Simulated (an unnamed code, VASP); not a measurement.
# PbF2 (1T-PbF2, 1 layer) in two plane-wave programs

Aim: how closely do two programs agree when they are given the same cell, functional and k mesh? The structure shown is the end of the unnamed-code relaxation below.

Method: plane waves, with VASP 6.6.1 beside it; PBE, in the unnamed code.

### 1. Set-up

The cell holds 3 atoms: 2 F and 1 Pb. Cell: a = 3.984 Å, b = 3.984 Å, c = 19.357 Å, α = 90.0°, β = 90.0°, γ = 120.0°. Vacuum lies along c.

### 2. The unnamed code: relaxation, PBE

The unnamed code runs on its default PAW (the set named soft_2) files.

This run makes the geometry at which the two programs are then compared.

The input, input.yaml:

```yaml
crystal:
  lattice:
    - [2.749142, 0.0, 0.0]
    - [-1.374571, 2.3808268106, 0.0]
    - [0.0, 0.0, 19.3573446259]
  atoms:
    - { symbol: F, position: [0.6666666667, 0.3333333333, 0.4391098141] }
    - { symbol: Pb, position: [0.0, 0.0, 0.5] }
    - { symbol: F, position: [0.3333333333, 0.6666666667, 0.5608901859] }
kpoints:
  mp_grid: { grid: [12, 12, 1] }
hamiltonian:
  xc: pbe
scf:
  occupations: { method: fermi_dirac, width: 0.05 }
  convergence: { dr2_threshold: 1.0e-08 }
efield:
  axis: 3
  dipole_correction: true
  ramp_position: 0.97
  ramp_width: 0.04
relax:
  f_tol: 0.01
  cell: { fix: [c, alpha, beta] }
output:
  write_potential: true
  write_density: true
  volumetric_format: npy
```

On the command line:

```console
> dft run input.yaml --threads 4 --pin off --max-ram 8192MiB --backend cpu --events-out ev --progress --plain --runs-dir out
```

Numbers of over 12 decimals in the logs are rounded to 6 here.

The program printed:

```text
Warning: relax.cell: scf.convergence.dr2_threshold = 1e-8 eV is looser than the 3e-10 eV advised for a relaxation that steers and ends on the stress (1e-10 eV for each atom of the cell: 3). What an SCF threshold leaves in a stress goes as its square root, and in the free energy as the threshold itself, and one threshold admits the most on a small cell: [figures from the program's tests cut] Set scf.convergence.dr2_threshold to 3e-10 eV or tighter. The threshold is an SCF's pass mark: one that does not reach it within its budget of iterations ends unconverged, or closes short of it on a stop that the run arms, and scf.convergence.dr2_threshold's page says what that costs each kind of run
Engine: dft, aarch64-unknown-linux-gnu
Pseudopotentials: kind: paw
Pseudopotential: F, paw, valence charge 7, recommended cutoff 420 eV (normal), F.paw
Pseudopotential: Pb, paw, valence charge 14, recommended cutoff 420 eV (normal), Pb.paw
Functional definition: PBE
  parameter kappa = 0.804
  parameter beta = 0.066725
  exchange = pbe_x(kappa = kappa, mu = beta*pi^2/3)
  correlation = pbe_c(beta = beta)
Crystal: 3 atoms, lattice volume = 126.698 Å³
Basis set: ecut = 420 eV, 2483 PW (Γ), exchange–correlation on 40×40×270 points (8 copies of the dense FFT grid, shifted against one another)
Bands: 18, of which v1, the nominal top of the filled ones, is band 14 counted from 1 (13 counted from 0)
Symmetry: 6 space group operations
k-points: 19 of 144 (time reversal used)
Non-local potential: F, projectors of the file, l = 0: 2, l = 1: 2, l = 2: 1
Non-local potential: Pb, projectors of the file, l = 0: 2, l = 1: 2, l = 2: 2, l = 3: 2
PAW form: soft (Blöchl's): semilocal exchange-correlation on the pseudo side does not see the compensation charge
PAW one-centre angular grid: F, 110 points (default); XC on 64 Gauss nodes
PAW one-centre angular grid: Pb, 590 points (default); XC on 64 Gauss nodes
Initial density: superposition of atomic densities (neutral atoms: chi_scale 0, normalization atom), corrected by the library's trained network
Initial wavefunctions: pseudopotential atomic-orbital guess
Functional: x = pbe(κ = 0.804, μ = 0.219515), c = pbe(β = 0.066725)
SCF iter   1: F=—  HF=-13512.198789 eV  |F-HF|=—  |Δ(HF+E_count)|=         —  Δρ=1.38e-2  dr2=1.42e-1  ethr=1.77e-3  p=-0.000 e·Å  D=-3.59e-4 V/Å  ΔV_dip=0.01 eV  dr2_dipole=1.32e-7  V_vac-E_F(+/−)=2.93/2.92 eV  ⟨swp⟩=9.8  Hψ=2748  notcnv=0
efield: sawtooth ramp at fractional position 0.9700 (set: `efield.ramp_position`, or a place that a band, a saddle search or an elastic batch's reference lends), width 0.0400; the density the first Hamiltonian is built on has a dipole p = -0.000 e·Å; the dipole correction subtracts the counter field D = -3.59e-4 V/Å, which shifts the + side's vacuum level by +0.01 eV against the − side's; the planar-averaged density in the ramp window peaks in size at 7.4e-5 e/Å³
preconditioner: auto → LDOS  [metal: Δε(μ)=0.111 eV  Ē_g=20.343 eV  σ=0.050 eV  W_gap=0.47  n_scr=12 (ndim 8)  ℏωp=17.5 eV  f_vac=0.739  D(μ)=0.32/eV (n_scr^D=4)  β→1.0]
SCF iter   2: F=—  HF=-13512.197205 eV  |F-HF|=—  |Δ(HF+E_count)|=   1.58e-3  Δρ=1.14e-2  dr2=8.65e-2  ethr=5.09e-4  p=0.000 e·Å  D=9.24e-5 V/Å  ΔV_dip=-0.00 eV  dr2_dipole=6.11e-8  V_vac-E_F(+/−)=2.05/2.05 eV  ⟨swp⟩=3.9  Hψ=1045  notcnv=0
SCF iter   3: F=—  HF=-13512.168123 eV  |F-HF|=—  |Δ(HF+E_count)|=   2.91e-2  Δρ=7.96e-4  dr2=5.96e-4  ethr=3.09e-4  p=-0.000 e·Å  D=-2.44e-5 V/Å  ΔV_dip=0.00 eV  dr2_dipole=2.20e-9  V_vac-E_F(+/−)=2.52/2.52 eV  ⟨swp⟩=4.0  Hψ=967  notcnv=0
SCF iter   4: F=—  HF=-13512.168032 eV  |F-HF|=—  |Δ(HF+E_count)|=   9.10e-5  Δρ=3.07e-4  dr2=7.26e-5  ethr=2.13e-6  p=0.000 e·Å  D=1.32e-5 V/Å  ΔV_dip=-0.00 eV  dr2_dipole=1.90e-9  V_vac-E_F(+/−)=2.47/2.47 eV  ⟨swp⟩=3.8  Hψ=891  notcnv=0
SCF iter   5: F=—  HF=-13512.168023 eV  |F-HF|=—  |Δ(HF+E_count)|=   8.98e-6  Δρ=6.60e-5  dr2=2.86e-6  ethr=2.59e-7  p=-0.000 e·Å  D=-5.43e-6 V/Å  ΔV_dip=0.00 eV  dr2_dipole=5.18e-10  V_vac-E_F(+/−)=2.47/2.47 eV  ⟨swp⟩=3.3  Hψ=777  notcnv=0
SCF iter   6: F=—  HF=-13512.168026 eV  |F-HF|=—  |Δ(HF+E_count)|=   3.20e-6  Δρ=2.62e-5  dr2=4.40e-7  ethr=1.02e-8  p=0.000 e·Å  D=1.43e-5 V/Å  ΔV_dip=-0.00 eV  dr2_dipole=1.90e-9  V_vac-E_F(+/−)=2.47/2.47 eV  ⟨swp⟩=3.5  Hψ=739  notcnv=0
SCF iter   7: F=—  HF=-13512.168026 eV  |F-HF|=—  |Δ(HF+E_count)|=   2.33e-8  Δρ=8.33e-6  dr2=5.19e-8  ethr=1.57e-9  p=-0.000 e·Å  D=-8.51e-6 V/Å  ΔV_dip=0.00 eV  dr2_dipole=8.93e-10  V_vac-E_F(+/−)=2.47/2.47 eV  ⟨swp⟩=2.9  Hψ=670  notcnv=0
[...]
efield: sawtooth ramp at fractional position 0.9700 (set: `efield.ramp_position`, or a place that a band, a saddle search or an elastic batch's reference lends), width 0.0400; the density the first Hamiltonian is built on has a dipole p = -0.000 e·Å; the dipole correction subtracts the counter field D = -6.18e-6 V/Å, which shifts the + side's vacuum level by +0.00 eV against the − side's; the planar-averaged density in the ramp window peaks in size at 3.6e-7 e/Å³
preconditioner: auto → Resta (q_TF=auto, 1.875 Å⁻¹)  ε∞=1.6  [insulator: Δε(μ)=3.462 eV  Ē_g=16.034 eV  σ=0.050 eV  W_gap=1.00  n_scr=28 (ndim 8)  ℏωp=12.0 eV  f_vac=0.767  D(μ)=0.00/eV (n_scr^D=0)  ε∞_Penn≈1.6  vacuum switching on, ρ_ref=1.9e-2 e/Å³]
SCF iter   2: F=—  HF=-13524.297339 eV  |F-HF|=—  |Δ(HF+E_count)|=   1.35e-4  Δρ=3.55e-5  dr2=1.02e-6  ethr=8.66e-9  p=-0.000 e·Å  D=-9.26e-6 V/Å  ΔV_dip=0.00 eV  dr2_dipole=4.51e-11  V_vac-E_F(+/−)=5.21/5.21 eV  ⟨swp⟩=2.0  Hψ=608  notcnv=0
SCF iter   3: F=—  HF=-13524.297400 eV  |F-HF|=—  |Δ(HF+E_count)|=   6.04e-5  Δρ=1.99e-5  dr2=2.01e-7  ethr=3.64e-9  p=-0.000 e·Å  D=-6.47e-6 V/Å  ΔV_dip=0.00 eV  dr2_dipole=4.63e-11  V_vac-E_F(+/−)=5.21/5.21 eV  ⟨swp⟩=2.0  Hψ=456  notcnv=0
iter 4 met the thresholds in force, and the SCF goes on: an eigenvalue changes by 3.51 meV, over its tolerance of 3.16 meV (output.eigenvalues, Limitations)
SCF iter   4: F=-13524.297430 eV  HF=-13524.297429 eV  |F-HF|=4.73e-7  |Δ(HF+E_count)|=   2.94e-5  Δρ=1.48e-6  dr2=2.03e-9  ethr=3.57e-11  p=-0.000 e·Å  D=-8.86e-6 V/Å  ΔV_dip=0.00 eV  dr2_dipole=2.38e-11  V_vac-E_F(+/−)=5.21/5.21 eV  ⟨swp⟩=11.2  Hψ=2922  notcnv=0
iter 5 met the thresholds in force, and the SCF goes on: an eigenvalue changes by 7.66 meV, over its tolerance of 3.16 meV (output.eigenvalues, Limitations)
SCF iter   5: F=-13524.297430 eV  HF=-13524.297430 eV  |F-HF|=3.24e-8  |Δ(HF+E_count)|=   4.38e-7  Δρ=1.23e-6  dr2=3.86e-9  ethr=7.25e-12  p=-0.000 e·Å  D=-5.09e-6 V/Å  ΔV_dip=0.00 eV  dr2_dipole=1.92e-10  V_vac-E_F(+/−)=5.21/5.21 eV  ⟨swp⟩=7.5  Hψ=2387  notcnv=0
Mixer restart at iter 5: flushing history
SCF iter   6: F=-13524.297430 eV  HF=-13524.297430 eV  |F-HF|=5.45e-8  |Δ(HF+E_count)|=   4.68e-8  Δρ=4.17e-6  dr2=5.38e-8  ethr=7.25e-12  p=-0.000 e·Å  D=-2.13e-5 V/Å  ΔV_dip=0.00 eV  dr2_dipole=3.47e-9  V_vac-E_F(+/−)=5.21/5.21 eV  ⟨swp⟩=3.1  Hψ=682  notcnv=0  κ⁻¹=1.0e0(r=1)
SCF iter   7: F=-13524.297430 eV  HF=-13524.297430 eV  |F-HF|=7.09e-11  |Δ(HF+E_count)|=   1.13e-8  Δρ=1.39e-7  dr2=7.15e-11  ethr=7.25e-12  p=-0.000 e·Å  D=-6.89e-6 V/Å  ΔV_dip=0.00 eV  dr2_dipole=7.00e-12  V_vac-E_F(+/−)=5.21/5.21 eV  ⟨swp⟩=6.1  Hψ=2217  notcnv=0
SCF 24 converged in 7 iterations: F = -13524.297430 eV  dr2 = 7.15e-11
relax step  24: F+E_penalty+E_count = -13524.29742974 eV  Δ(F+E_penalty+E_count) = -2.845e-3 eV  max|allowed force component| = 1.071e-3 eV/Å  Δτ_max = 0.0000 Å  P = +0.010 GPa  Ω = 266.127 Å³  fix = [c, alpha, beta]  reactions: c +0.001 GPa  stress off target by 1.43e-2 GPa on what of the cell is left free  SCF on the basis re-selected at this cell (its energy is not comparable with the rows above)  (7 SCF iters)
basis re-selected at this cell: Δ(F+E_penalty+E_count) = -2.845e-3 eV, ΔP = +0.006 GPa vs the last step (what re-selecting the basis moved, of the pressure what is left beyond the Pulay correction that the steps carried, after the strain that the cell walked since its last selection, with what the two solves' SCF thresholds leave and, on support functions, any second-order correction that the steps lacked; it is no m [...]
WARN: The output density's exchange-correlation potential varies sharply where the density is thin. Do not read a vacuum level from v_tot or v_xc, or from such a field of the output density. On a cell that repeats whose density bears no net charge and no dipole along the vacuum's axis use v_es (v_loc + v_h of the components); under efield.dipole_correction with no amplitude use v_es + v_field, which holds any externa [...]
SCF converged after 7 iterations
an eigenvalue changed by more than its tolerance at an iteration that met the thresholds in force, so the SCF went on 2 times, its first undamped step at iteration 5: the last check found none over its tolerance
Free energy (F): -13524.297430 eV
Harris-Foulkes:  -13524.297430 eV  (|F-HF|=7.09e-11)
Internal energy: -13524.297430 eV  (E = F + TS)
E sigma→0 (E₀):  -13524.297430 eV
Fermi energy:    -2.820064 eV
Dipole field:    D = -0.000010 V/Å  (p = -0.000015 e·Å, saw-weighted, corrected)
Work function:   Φ+ = 5.2144 eV   Φ− = 5.2142 eV
Levels:          The Fermi level and band energies are counted from a zero that moves with the ramp; work functions are not
--- Per-component energies (eV) ---
  E_band       = -395.687076
  E_kinetic    = 697.028813
  E_local      = -14278.351863  (includes V_loc(G=0)·N_el)
  E_nonlocal   = 496.969039
  E_hartree    = 6742.436501
  E_xc         = -380.956304
  E_vxc        = -337.201267  (∫ρ·V_xc dr)
  E_paw        = -10801.971047  (= ΣΔE_a)
  E_vpaw       = -459.008878  (= ΣTr[D̂ρ^β])
  E_aug_tail   = 0.004111  (compensation charges beyond the density's cutoff)
  E_efield     = 0.000000  (sawtooth field / dipole correction)
  E_vefield    = 0.000054  (∫n·V_field dr)
  E_ewald      = 4000.543320
  E_smearing   = -0.000000  (= −TS)
  E_closure    = -0.000000  (closes the sum)
  Σ components = -13524.297430   (vs F -13524.297430, Δ=0.00e0)
--- Forces (eV/Å), atoms counted from 1 ---
  atom   1  F      0.00000000     0.00000000    -0.00106967
  atom   2  Pb    -0.00000000    -0.00000000     0.00010388
  atom   3  F      0.00000000    -0.00000000     0.00096875
  max |Σ_I F_I| component: 2.96e-6 eV/Å
--- Stress (GPa, compression-positive) ---
        0.014337       0.000000      -0.000000
        0.000000       0.014337      -0.000000
       -0.000000      -0.000000       0.000799
  P = ⅓ Tr σ = 0.0098 GPa (0.098 kbar)
--- Band table (eV; the first three rows and the last of 19) ---
  k-point 0: bands = [... 10 lower, -6.7537, -6.7537, -6.4137, -5.9721, -1.1309, 1.9623, 2.4819, 2.7351]
  k-point 1: bands = [... 10 lower, -6.7292, -6.6850, -6.3814, -5.8850, -1.0317, 1.9493, 2.5671, 2.6061]
  k-point 2: bands = [... 10 lower, -6.6901, -6.5988, -6.3356, -5.6497, -0.7625, 1.6615, 2.5686, 2.8202]
  k-point 18: bands = [... 10 lower, -7.0814, -6.2847, -6.2846, -4.5929, 0.8597, 1.5474, 1.5474, 5.3539]
--- Relaxed structure (20 steps of the walk, 19 accepted, 4 SCFs on fresh bases) ---
  F+E_penalty+E_count = -13524.29742974 eV   max|allowed force component| = 1.071e-3 eV/Å   (the final SCF, on the basis selected at the relaxed cell)
  cell:  # Å, volume = 266.1272 Å³
    - [3.984341, 0, 0]
    - [-1.992170, 3.450540, 0]
    - [0, 0, 19.3573446259]
  atoms:
    - { symbol: F, position: [0.666667, 0.333333, 0.448538] }
    - { symbol: Pb, position: [0, 0, 0.499999] }
    - { symbol: F, position: [0.333333, 0.666667, 0.551463] }
```

Elapsed: 67 s, on 4 threads of Arm Neoverse N1, shared host; peak memory 0.62 GiB.

[end of part 1 of 2]

[Lines on the potential files, build, host, timing and source positions are cut from VASP's logs without a mark.]

[Logs are printed without paths, hosts, clocks, repeated set-up lines and the standing remarks that a program may print on its own settings, such as how far it seeks lower states.]

[Hosts, paths, dates, database ids (printed as entryN), source tags and the programs' standing remarks are cut or masked in the printed files.]

[VASP runs that did not converge can be left out without a line of their own.]
